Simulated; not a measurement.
Recipe of this trial structure of Sn3S5: random cell by space group and Wyckoff sites (R-3m, No. 166). Lengths were set from tabulated atomic sizes, so they are only a guess.

```
CELL_PARAMETERS angstrom
3.79598 2.19161 4.10111
-3.79598 2.19161 4.10111
0.00000 -4.38323 4.10111
ATOMIC_POSITIONS crystal
Sn 0.50000 0.50000 0.00000
Sn 0.00000 0.50000 0.50000
Sn 0.50000 0.00000 0.50000
S 0.00000 0.00000 0.50000
S 0.50000 0.00000 0.00000
S 0.00000 0.50000 0.00000
S 0.00000 0.00000 0.00000
S 0.50000 0.50000 0.50000
```

Theory: DFT PBE, scalar-relativistic, plane waves, PAW. Cutoff 420 eV, Gaussian smearing, Γ-centred meshes. Cell and atoms relax first on a coarse mesh, the cell is then made exact in the group found at 0.06 to 0.08 Å, and last on a converged mesh; the steps can't lower the symmetry of their start. No spin polarisation.

A guess keeps its type if space group and coordination stay and the shape of the cell changes little (axis ratios within about 15 %, angles within 6°); the volume may change.

Problem. Does it keep its structure type, or change into something else?

Solution. It doesn't keep its type. The symmetry goes from R-3m (No. 166) to Pm-3m (No. 221). The volume per atom shrinks by 10.7 %, from 25.6 to 22.9 Å³. The shortest distance goes from 3.00 Å (Sn–S and S–S) to 2.84 Å (Sn–S and S–S). Counting neighbours within 15 % of an atom's shortest distance, the start has S 6, Sn 6 and the end S 6, Sn 6. In detail, at the end around Sn lie 6 S at 2.84 Å; S on a site of symmetry 4/mmm is surrounded by 2 S at 2.84 Å and 4 Sn at 2.84 Å; S on a site of symmetry m-3m has 6 S at 2.84 Å; 1 more site not described.

```yaml
crystal:
  lattice:
    - [5.67630, 0.00000, 0.00000]
    - [0.00000, 5.67630, 0.00000]
    - [0.00000, 0.00000, 5.67630]
  atoms:
    - { symbol: Sn, position: [0.50000, 0.00000, 0.50000] }
    - { symbol: Sn, position: [0.50000, 0.50000, 0.00000] }
    - { symbol: Sn, position: [0.00000, 0.50000, 0.50000] }
    - { symbol: S, position: [0.00000, 0.50000, 0.00000] }
    - { symbol: S, position: [0.00000, 0.00000, 0.50000] }
    - { symbol: S, position: [0.50000, 0.00000, 0.00000] }
    - { symbol: S, position: [0.00000, 0.00000, 0.00000] }
    - { symbol: S, position: [0.50000, 0.50000, 0.50000] }
```

The last run used a 6×6×6 mesh for its 8-atom cell and Gaussian smearing of 0.10 eV. A structure relaxed within its symmetry needn't be a true minimum. Another cell of the same search, in P1, lies 39 meV/atom lower, so this cell isn't the stable form at this level.

Time and hardware: 3 of the runs behind this (PBE cell relaxation; inputs of 8 atoms) took 22 s to 2.6 min of wall time each, on 1 to 4 threads of Intel Xeon Platinum 8259CL (Skylake/Cascade Lake). Launch command of the longest: `dft run input.yaml --threads 4 --pin off --max-ram 10240MiB --backend cpu --events-out ev --progress --plain --runs-dir out`. The hosts were shared, so the times are rough. The program was a development build.
